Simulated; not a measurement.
The calculation used DFT PBE, scalar-relativistic, plane waves, PAW. Settings: cutoff 420 eV, Γ-centred meshes spaced at most about 0.3 Å⁻¹, and about 0.25 Å⁻¹ or finer for metals (2π included), Gaussian smearing. No spin polarisation.

Each guess is relaxed in cell and atoms at zero pressure, on a coarse mesh first where it starts far from rest and then on a converged one. The steps can't lower the symmetry of the start, but it can rise. Energies are static (0 K, no zero-point motion).

Two unrelaxed guesses for HfNb₃F:

Guess 1.

```xyz
5
Lattice="2.9876 -3.5267 0.0000 2.9876 3.5267 0.0000 0.0000 0.0000 7.7740" Properties=species:S:1:pos:R:3 pbc="T T T"
Hf    0.0000    0.0000    3.8870
Nb    4.7326    0.0000    3.8870
Nb    1.2427    0.0000    3.8870
Nb    2.9876    0.0000    3.8870
F     2.9876    0.0000    0.0000
```

Guess 2.

```xyz
5
Lattice="4.4116 0.0000 0.0000 -2.2058 3.8205 0.0000 0.0000 0.0000 4.8324" Properties=species:S:1:pos:R:3 pbc="T T T"
Hf    0.0000    2.5470    0.0000
Nb    1.0435    1.9445    2.4162
Nb    0.0000    3.7520    2.4162
Nb   -1.0435    1.9445    2.4162
F     2.2058    1.2735    2.4162
```

Question: Which guess leads to the lower structure, and by how much?

Answer: Guess 1 ends lower, by 79 meV/atom. Guess 1: Cmmm at 32.8 Å³/atom → Cmmm at 22.9 Å³/atom; Guess 2: P-6m2 at 16.3 Å³/atom → P-6m2 at 34.6 Å³/atom. Counting Hf or Nb atoms around F (for each partner element, those within 1.25 times its shortest distance or 1.15 times the sum of covalent radii, where it is the nearest in units of that sum or under 1.3), the end of guess 1 has F 2 and the end of guess 2 has F 3. End of guess 1. Conventional cell: a = 5.392 Å, b = 10.704 Å, c = 3.974 Å. Around Hf lie 4 Nb at 2.70 Å; around Nb on a site of symmetry m2m lie 3 Nb at 2.66–2.70 Å and 1 Hf at 2.70 Å; F is surrounded by 2 Nb at 1.99 Å; 1 more site not described. End of guess 2. Conventional cell: a = 6.560 Å, c = 4.644 Å. Hf is surrounded by 6 Nb at 2.78 Å; around Nb lie 1 F at 2.25 Å, 2 Nb at 2.66 Å and 2 Hf at 2.78 Å; F is surrounded by 3 Nb at 2.25 Å.

Ends held by symmetry can be saddle points. Neither end is the lowest form computed: that has the antiperovskite type, space group Pm-3m (No. 221) and lies 0.87 eV/atom below the better end. Even the lowest of the cells shown lies +0.78 eV/atom against the elements. These runs have no spin–orbit coupling, which can matter for Hf. A magnetic state wasn't ruled out in cells without spin, among them Cmmm, P-6m2.

Some candidate types were left out of the draw beforehand, so a known form may be missing.
